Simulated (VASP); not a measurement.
# NaH: RPA pressure from two volumes

NaH, Pm-3m (no. 221), 2 atoms in the cell. PBE, RPA total energies; PAW potentials Na_sv_GW, H_GW (PBE set).

Long-wave limit: left out; k mesh of the exchange step: 6 × 6 × 6; Volumes (share of the given one): 0.97, 1.03.

## Input

INCAR.step1:
```
SYSTEM = NaH
ISMEAR   = 0              ! smearing method
SIGMA    = 0.05           ! smearing width, eV
EDIFF    = 1E-8           ! SCF threshold, eV
PREC     = Accurate       ! precision mode
LASPH    = .TRUE.         ! aspherical terms in the spheres
LREAL    = .FALSE.        ! projectors in reciprocal space
LCHARG   = .FALSE.        ! write CHGCAR
ENCUT    = 400            ! plane-wave cutoff, eV
GGA      = PE             ! functional
LWAVE    = .TRUE.         ! write WAVECAR
ALGO     = Normal         ! electronic algorithm
KPAR     = 4             
```

INCAR.step2, as INCAR.step1 but for:
```
- LWAVE = .TRUE.
- ALGO = Normal
+ ALGO = Eigenval
+ NELM = 1
+ LWAVE = .FALSE.
+ PRECFOCK = Fast
+ LHFCALC = .TRUE.
+ AEXX = 1.0
+ ALDAC = 0.0
+ AGGAC = 0.0
+ HFRCUT = -1
```

INCAR.step3, as INCAR.step2 but for:
```
- ALGO = Eigenval
- NELM = 1
- LHFCALC = .TRUE.
- AEXX = 1.0
- ALDAC = 0.0
- AGGAC = 0.0
- HFRCUT = -1
- KPAR = 4
+ ALGO = ACFDT
+ NOMEGA = 12
```

KPOINTS.step1:
```
k-points
0
Gamma
  6 6 6
```

KPOINTS.step3:
```
Automatic mesh
0
Gamma
  5 5 5
  0 0 0
```

POSCAR.step1:
```
NaH
1.0
    2.9252722217      0.0000000000      0.0000000000
    0.0000000000      2.9252722217      0.0000000000
    0.0000000000      0.0000000000      2.9252722217
Na H
1 1
Direct
    0.0000000000      0.0000000000      0.0000000000
    0.5000000000      0.5000000000      0.5000000000
```

POSCAR.step4:
```
NaH
1.0
    2.9843845564      0.0000000000      0.0000000000
    0.0000000000      2.9843845564      0.0000000000
    0.0000000000      0.0000000000      2.9843845564
Na H
1 1
Direct
    0.0000000000      0.0000000000      0.0000000000
    0.5000000000      0.5000000000      0.5000000000
```

Commands (each step's output is kept before the next begins):
```
cat potpaw_PBE.64/Na_sv_GW/POTCAR potpaw_PBE.64/H_GW/POTCAR > POTCAR
cp INCAR.step1 INCAR
cp KPOINTS.step1 KPOINTS
cp POSCAR.step1 POSCAR
mpirun -np 4 vasp_std > vasp.out
cp INCAR.step2 INCAR
mpirun -np 4 vasp_std > vasp.out
rm WAVECAR CHG
cp INCAR.step3 INCAR
cp KPOINTS.step3 KPOINTS
mpirun -np 4 vasp_std > vasp.out
rm WAVECAR CHG
cp INCAR.step1 INCAR
cp KPOINTS.step1 KPOINTS
cp POSCAR.step4 POSCAR
mpirun -np 4 vasp_std > vasp.out
cp INCAR.step2 INCAR
mpirun -np 4 vasp_std > vasp.out
rm WAVECAR CHG
cp INCAR.step3 INCAR
cp KPOINTS.step3 KPOINTS
mpirun -np 4 vasp_std > vasp.out
```

## Result

- RPA pressure (GPa): -0.5
- Volumes (Å³/atom): 12.516, 13.290
- Energy, smaller less larger volume (meV/atom): -2.6
- Pressure with exact exchange and no correlation (GPa): 1.6
- Pressure from correlation alone (GPa): -2.1
- Pressure in PBE (GPa): 0.4

The pressure is the energy difference between the two volumes (0.97 and 1.03 of the given one) over their difference.

VASP 6.6.1 took 350 s on 4 cores (Intel Xeon Platinum 8259CL @ 2.50GHz (Skylake/Cascade Lake)), a shared host.
